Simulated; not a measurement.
BeTe, settings compared

The command:

```bash
dft run input.yaml --threads 1 --pin off --max-ram 2560MiB --backend cpu --events-out ev --progress --plain --runs-dir out
```

The input file (plane waves):

```yaml
crystal:
  lattice:
    - [3.700001, 0.0, 0.0]
    - [-1.850001, 3.204299, 0.0]
    - [0.0, 0.0, 5.662271]
  atoms:
    - { symbol: Be, position: [0.0, 0.0, 0.0] }
    - { symbol: Be, position: [0.0, 0.0, 0.5] }
    - { symbol: Te, position: [0.3333, 0.6667, 0.25] }
    - { symbol: Te, position: [0.6666, 0.3333, 0.75] }
  symmetry: { tolerance: 0.0003 }
kpoints:
  mp_grid: { grid: [6, 6, 3], shift: [0, 0, 0] }
magnetization:
  spin_polarized: false
scf:
  occupations: { method: gaussian, width: 0.0282 }
hamiltonian:
  pseudopotentials: { kind: paw }
  xc: pbe
basis:
  ecutwfc: 420
output:
  forces: true
  stress: true
  eigenvalues: true
```

Origin of the cell: a known structure type with other elements, at an estimated volume, so it need not be a known compound.

Output of this run (shortened):

```
Warning: the atoms were moved onto the symmetric positions of the space group found under crystal.symmetry.tolerance 3.0e-4 (fractional; no operation is sought that the atoms, as they stand i […]
Pseudopotentials: kind: paw
Pseudopotential: Be, paw, valence charge 2, recommended cutoff 420 eV (normal), Be.paw
Pseudopotential: Te, paw, valence charge 16, recommended cutoff 420 eV (normal), Te.paw
Functional definition: PBE
  exchange = pbe_x(kappa = kappa, mu = beta*pi^2/3)
  correlation = pbe_c(beta = beta)
Crystal: 4 atoms, lattice volume = 67.131 Å³
Basis set: ecut = 420 eV, 1303 PW (Γ), exchange–correlation on 50×50×80 points (8 copies of the dense FFT grid, shifted against one another)
Bands: 22, of which v1, the nominal top of the filled ones, is band 18 counted from 1 (17 counted from 0)
Symmetry: 24 space group operations
Space group: P63/mmc (ITA 194), of the structure as read, at distance tolerance 1.2e-3 Å
[… 5 lines left out …]
Initial density: superposition of atomic densities (neutral atoms: chi_scale 0, normalization atom), corrected by the library's trained network
Functional: x = pbe(κ = 0.804, μ = 0.219515), c = pbe(β = 0.066725)
SCF iter   1: F=—  HF=-14144.498896 eV  Δρ=2.24e-3  dr2=3.79e-3
SCF iter   2: F=—  HF=-14144.497218 eV  Δρ=1.32e-3  dr2=1.33e-3
SCF iter   3: F=—  HF=-14144.497055 eV  Δρ=3.50e-4  dr2=1.21e-4  defer=1
SCF iter   4: F=—  HF=-14144.497006 eV  Δρ=1.44e-4  dr2=1.60e-5
SCF iter   5: F=—  HF=-14144.496931 eV  Δρ=3.06e-5  dr2=9.56e-7
SCF iter   6: F=—  HF=-14144.496931 eV  Δρ=1.63e-5  dr2=2.85e-7
SCF iter   7: F=-14144.496931 eV  HF=-14144.496931 eV  Δρ=5.36e-6  dr2=3.03e-8
SCF 1 converged in 7 iterations: F = -14144.496931 eV  dr2 = 3.03e-8
SCF converged after 7 iterations
Free energy (F): -14144.496931 eV
Harris-Foulkes:  -14144.496931 eV  (|F-HF|=3.24e-8)
Internal energy: -14144.495159 eV  (E = F + TS)
E sigma→0 (E₀):  -14144.496045 eV
Entropy (-TS):   -0.001772 eV (-0.443 meV/atom)
Fermi energy:    12.377997 eV
--- Per-component energies (eV) ---
  E_band       = -394.963289
  E_kinetic    = 406.740261
  E_local      = -2143.197985  (includes V_loc(G=0)·N_el)
  E_nonlocal   = -610.727231
  E_hartree    = 1484.886830
  E_xc         = -290.387945
  E_vxc        = -253.263277  (∫ρ·V_xc dr)
  E_paw        = -9444.756362  (= ΣΔE_a)
  E_vpaw       = -764.299460  (= ΣTr[D̂ρ^β])
  E_aug_tail   = -0.000397  (compensation charges beyond the density's cutoff)
  E_ewald      = -3547.052330
  E_smearing   = -0.001772  (= −TS)
  Σ components = -14144.496931   (vs F -14144.496931, Δ=0.00e0)
--- Forces (eV/Å), atoms counted from 1 ---
  atom   1  Be     0.000000     0.000000     0.000000
  atom   2  Be    -0.000000     0.000000    -0.000000
  atom   3  Te     0.000000     0.000000     0.000000
  atom   4  Te    -0.000000    -0.000000    -0.000000
  max |Σ_I F_I| component: 2.89e-19 eV/Å
--- Stress (GPa, compression-positive) ---
       12.390128       0.000000       0.000000
        0.000000      12.390128      -0.000000
        0.000000      -0.000000      13.629330
  P = ⅓ Tr σ = 12.8032 GPa (128.032 kbar)
```

The same input was run again with these changes:

1. `basis.ecutrho_ratio` default → 4; `hamiltonian.dispersion` default → d3bjatm
2. `scf.convergence.dr2_threshold` default → 1.0e-05; `crystal.symmetry` { tolerance: 0.0003 } → { detect: false }; `basis.ecutrho_ratio` default → 4
3. `kpoints.mp_grid.shift` [0, 0, 0] → [0.5, 0.5, 0.5]
4. `scf.mixing_beta` default → 0.3; `scf.max_iter` default → 80

```tsv
run	end	SCF iterations	P (GPa)	max force component (eV/Å)	gap on mesh (eV)	moment (μB)	ΔE(σ→0) (meV/atom)
base	converged	7	12.80	0.000	none	–	0
1	converged	7	9.07	0.000	none	–	–
2	converged	6	12.80	0.001	none	–	0.00
3	converged	6	12.82	0.007	none	–	-12.49
4	input refused	0	–	–	–	–	–
```

Energies are compared only where functional, datasets, charge and starting cell are the same.

Caveats of the base run: no spin-orbit coupling, though heavy elements are present; the k mesh is coarse if the cell is a metal.

Run 2: the SCF threshold is loose for forces.
Run 3: the k mesh keeps only part of the crystal's symmetry.

Time of the base run: 2.3 s on 1 thread of AMD EPYC 7R13 Processor (Zen 3) (shared host), peak memory 0.37 GiB, from the program's own first density.
